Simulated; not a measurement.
# Structure relaxation of Sr₃Ni

The calculation used an electronic-structure code, DFT PBE, scalar-relativistic, plane waves, PAW. Cutoff 420 eV, Γ-centred k mesh, Gaussian smearing, no spin polarisation in the final step.

Sr₃Ni was placed on the A15 structure type (Pm-3n, No. 223), with Ni in place of Si, Sr in place of Cr, at a guessed volume.

```xyz
8
Lattice="6.0622 0.0000 0.0000 0.0000 6.0622 0.0000 0.0000 0.0000 6.0622" Properties=species:S:1:pos:R:3 pbc="T T T"
Sr    0.0000    3.0311    1.5156
Sr    0.0000    3.0311    4.5467
Sr    1.5156    0.0000    3.0311
Sr    4.5467    0.0000    3.0311
Sr    3.0311    4.5467    0.0000
Sr    3.0311    1.5156    0.0000
Ni    0.0000    0.0000    0.0000
Ni    3.0311    3.0311    3.0311
```

Cell and atoms relax at zero pressure; the relaxation can't lower the symmetry of the start. After a coarse first stage the cell is made exact in the group found at 0.06 Å.

Energies over the elements count from the elements' standard structures at the same level, with no empirical corrections.

Question: Describe the relaxed structure.

Answer: It keeps Pm-3n (No. 223). The result has the A15 structure. Conventional cell: a = 6.691 Å. Sr is coordinated by 2 Sr at 3.35 Å, 4 Ni at 3.74 Å and 8 Sr at 4.10 Å; around Ni lie 12 Sr at 3.74 Å.

```cif
data_structure
_symmetry_space_group_name_H-M 'Pm-3n'
_symmetry_Int_Tables_number 223
_cell_length_a 6.6912
_cell_length_b 6.6912
_cell_length_c 6.6912
_cell_angle_alpha 90.000
_cell_angle_beta 90.000
_cell_angle_gamma 90.000
_cell_volume 299.58
loop_
_atom_site_label
_atom_site_type_symbol
_atom_site_symmetry_multiplicity
_atom_site_Wyckoff_symbol
_atom_site_fract_x
_atom_site_fract_y
_atom_site_fract_z
_atom_site_occupancy
Sr1 Sr 6 c 0.00000 0.50000 0.25000 1
Ni1 Ni 2 a 0.00000 0.00000 0.00000 1
```

Question: What are its volume, energy, density and gap?

Answer: The volume per atom is 37.45 Å³, the density is 3.56 g/cm³ and the energy over the elements is 0.44 eV/atom. The gap on the 6×6×6 mesh is 0 eV (a metal).

The final run used a 6×6×6 mesh on its 8-atom cell and 0.10 eV smearing. The k mesh leaves about 4 meV/atom of noise in metals. A structure relaxed within its symmetry needn't be a true minimum. The steps took of the order of 2.8 core-minutes in all.